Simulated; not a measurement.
The calculation used DFT PBE, scalar-relativistic, plane waves, PAW. Cutoff 420 eV, Γ-centred meshes of about 0.25 Å⁻¹ or finer for metals and 0.3 Å⁻¹ for insulators (2π included), Gaussian smearing. Collinear spin where magnetic atoms keep a moment.

These are static total energies at zero pressure.

Two relaxed structures of NaLaMnMoO6:

A. (opposed, unequal moments up to 2.6 μB)

```
Na La Mn Mo O
1.0
     5.35620    0.00000    0.00000
     0.00000    4.00317    0.00000
    -0.04967    0.00000    5.47547
Na La Mn Mo O
1 1 1 1 6
Direct
  0.00000 0.50000 0.00000
  0.50000 0.50000 0.50000
  0.00000 0.00000 0.50000
  0.50000 0.00000 0.00000
  0.00000 0.50000 0.50000
  0.50000 0.50000 0.00000
  0.29634 0.00000 0.30257
  0.70366 0.00000 0.69743
  0.78613 0.00000 0.21445
  0.21387 0.00000 0.78555
```

B. (opposed, unequal moments up to 2.1 μB)

```
Na La Mn Mo O
1.0
     4.72242   -2.73688    0.00000
     4.72242    2.73688    0.00000
    -3.17602    0.00000    4.47137
Na La Mn Mo O
1 1 1 1 6
Direct
  0.25021 0.25021 0.74459
  0.75117 0.75117 0.25707
  0.49918 0.49918 0.49917
  0.00110 0.00110 0.00113
  0.28503 0.78106 0.28520
  0.78106 0.28503 0.28520
  0.25187 0.25187 0.18775
  0.74777 0.74777 0.81124
  0.21883 0.71407 0.71525
  0.71407 0.21883 0.71525
```

Question: Which is lower in energy, and by how much?

Answer: They are level within the accuracy (2 meV/atom apart, with B the lower in these runs). A has space group P2/m (No. 10), 11.7 Å³/atom and no gap on its mesh; B has space group Cm (No. 8), 11.6 Å³/atom and no gap. Counting O atoms around La, Mn, Mo and Na (those within 1.25 times the shortest such distance or 1.15 times the sum of covalent radii; a plus sign parts nearer from farther groups), A has Na 8+4, La 12, Mn 6, Mo 6 and B has Na 11, La 12, Mn 6, Mo 6. Both come from trial cells of a structure search.

For metals, differences of a few meV/atom aren't resolved. No Hubbard U is applied to the 3d shell of Mn. Another magnetic order may lie lower. In such compounds a missing gap is often an artefact of a semilocal functional without U, since the open shell pins the Fermi level. With atoms moved at random, A and B came back.

Wall time of the runs, where recorded: PBE cell relaxation (2 runs, 10 atoms), 52 s to 1.7 min each on 8 threads; PBE phonon run (2 runs), 9.2 to 25 min each on 12 threads. They ran on AMD EPYC 7R43 (Zen 3). Launch command of the longest: `dft run input.yaml --threads 12 --pin off --max-ram 43008MiB --backend cpu --events-out ev --progress --plain --runs-dir out`. Each time covers all that its run computed. The hosts were shared, and the program was a development build.
